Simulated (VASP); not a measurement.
Ti2C: relaxation of cell and atoms with PBE

Crystal: Ti2C.

```
CELL_PARAMETERS angstrom
4.93250 0.00000 0.00000
0.00000 5.54379 0.00000
0.00000 0.00000 2.65261
ATOMIC_POSITIONS crystal
Ti 0.18252 0.35842 0.00000
Ti 0.81748 0.64158 0.00000
Ti 0.68252 0.14158 0.50000
Ti 0.31748 0.85842 0.50000
C 0.00000 0.00000 0.00000
C 0.50000 0.50000 0.50000
```

The cell was built by a generator and needn't be a form met in nature.

```json
{
 "Program": "VASP 6.6.1",
 "Task": "relaxation of cell and atoms",
 "Functional": "PBE",
 "Potentials or basis": "VASP PAW PBE potentials, release 64 (Ti_sv, C)",
 "Cutoff": "520 eV",
 "k mesh": "4 × 3 × 6",
 "Occupations": "gaussian, width 0.15 eV",
 "Spin": "no spin polarisation",
 "Further INCAR settings": "PREC = Normal; ALGO = Fast; EDIFF = 0.0001; IBRION = 2; EDIFFG = -0.08; NSW = 24; ISIF = 3"
}
```

```
Relaxed volume                         : 13.20 Å³/atom
Relaxed cell                           : a = 5.032 Å, b = 5.029 Å, c = 3.129 Å, α = 90.00°, β = 90.00°, γ = 90.00°
Space group after relaxing (to 0.05 Å) : P4_2/mnm (No. 136)
Energy gained by relaxing              : 557.7 meV/atom
Ionic steps                            : 22
Pressure after relaxing                : 0.5 GPa
Largest force after relaxing           : 0.028 eV/Å
Band gap on the k mesh                 : none (metal or under the smearing width)
```

Forces on the atoms (eV/Å):
```
Ti   0.025  0.012  0.000
Ti  -0.025 -0.012  0.000
Ti   0.025 -0.012  0.000
Ti  -0.025  0.012  0.000
C    0.000  0.000  0.000
C    0.000  0.000  0.000
```

Stress tensor (GPa, compression positive):
```
0.69 0.00 0.00
0.00 0.25 0.00
0.00 0.00 0.59
```

The path:
| step | energy change (eV) | largest force (eV/Å) | pressure (GPa) | volume (Å³) |
| --- | --- | --- | --- | --- |
| 1 | 0.0000 | 2.7444 | 5.62 | 72.53 |
| 2 | -1.9123 | 1.8672 | -1.63 | 76.80 |
| 3 | -2.6757 | 0.9642 | -10.55 | 83.57 |
| 4 | -2.7685 | 1.2804 | -8.65 | 81.67 |
| 5 | -2.9286 | 0.6846 | 14.76 | 73.40 |
| 6 | -3.1091 | 0.4404 | 3.54 | 76.66 |
| 7 | -3.1930 | 0.4101 | -0.16 | 78.79 |
| 8 | -3.1986 | 0.2952 | 0.48 | 78.34 |
| 9 | -3.1988 | 0.3145 | 0.32 | 78.38 |
| 10 | -3.2142 | 0.2018 | -0.78 | 78.95 |
| 11 | -3.2165 | 0.2138 | -1.56 | 79.24 |
| 12 | -3.2274 | 0.2184 | -0.78 | 78.91 |
| 13 | -3.2414 | 0.3000 | 1.81 | 77.91 |
| 14 | -3.2505 | 0.2937 | 1.76 | 78.01 |
| 15 | -3.2740 | 0.3030 | 1.42 | 78.32 |
| 16 | -3.3022 | 0.3125 | 0.44 | 78.92 |
| 17 | -3.3039 | 0.3119 | 0.04 | 79.20 |
| 18 | -3.3204 | 0.1809 | -0.57 | 79.45 |
| 19 | -3.3311 | 0.0290 | -1.38 | 79.85 |
| 20 | -3.3424 | 0.0751 | 0.04 | 79.19 |
| 21 | -3.3433 | 0.0926 | 0.80 | 78.91 |
| 22 | -3.3459 | 0.0281 | 0.51 | 79.19 |

Final structure:
```cif
data_structure
_symmetry_space_group_name_H-M 'P 1'
_symmetry_Int_Tables_number 1
_cell_length_a 5.0318
_cell_length_b 5.0292
_cell_length_c 3.1292
_cell_angle_alpha 90.000
_cell_angle_beta 90.000
_cell_angle_gamma 90.000
_cell_volume 79.19
loop_
_atom_site_label
_atom_site_type_symbol
_atom_site_fract_x
_atom_site_fract_y
_atom_site_fract_z
_atom_site_occupancy
Ti1 Ti 0.29931 0.29873 0.00000 1
Ti2 Ti 0.70069 0.70127 0.00000 1
Ti3 Ti 0.79931 0.20127 0.50000 1
Ti4 Ti 0.20069 0.79873 0.50000 1
C1 C 0.00000 0.00000 0.00000 1
C2 C 0.50000 0.50000 0.50000 1
```

Levels at points of the mesh, in eV from the Fermi level:
```
           k point  band 25  band 26  band 27  band 28  band 29  band 30  band 31  band 32
(0.00, 0.00, 0.00)    -1.17    -0.86    -0.07     0.80     0.90     1.19     1.20     1.37
(0.50, 0.00, 0.00)    -1.22    -1.22    -0.20    -0.20     1.34     1.34     1.69     1.69
(0.00, 0.00, 0.50)    -0.72    -0.72    -0.66    -0.66    -0.59    -0.59     2.36     2.48
(0.50, 0.00, 0.50)    -1.00    -1.00    -0.69    -0.69    -0.12    -0.12     2.15     2.15
```

Wall time 3.9 min on 2 MPI ranks on AMD EPYC 9R45 96-Core Processor (Zen 5), on a shared host, peak memory 0.15 GiB a rank.

Caveat: the k mesh is coarse (spacing up to 0.39 Å⁻¹), so the values aren't converged; the relaxation stopped at a loose force limit of 0.08 eV/Å, so its end isn't a converged minimum.
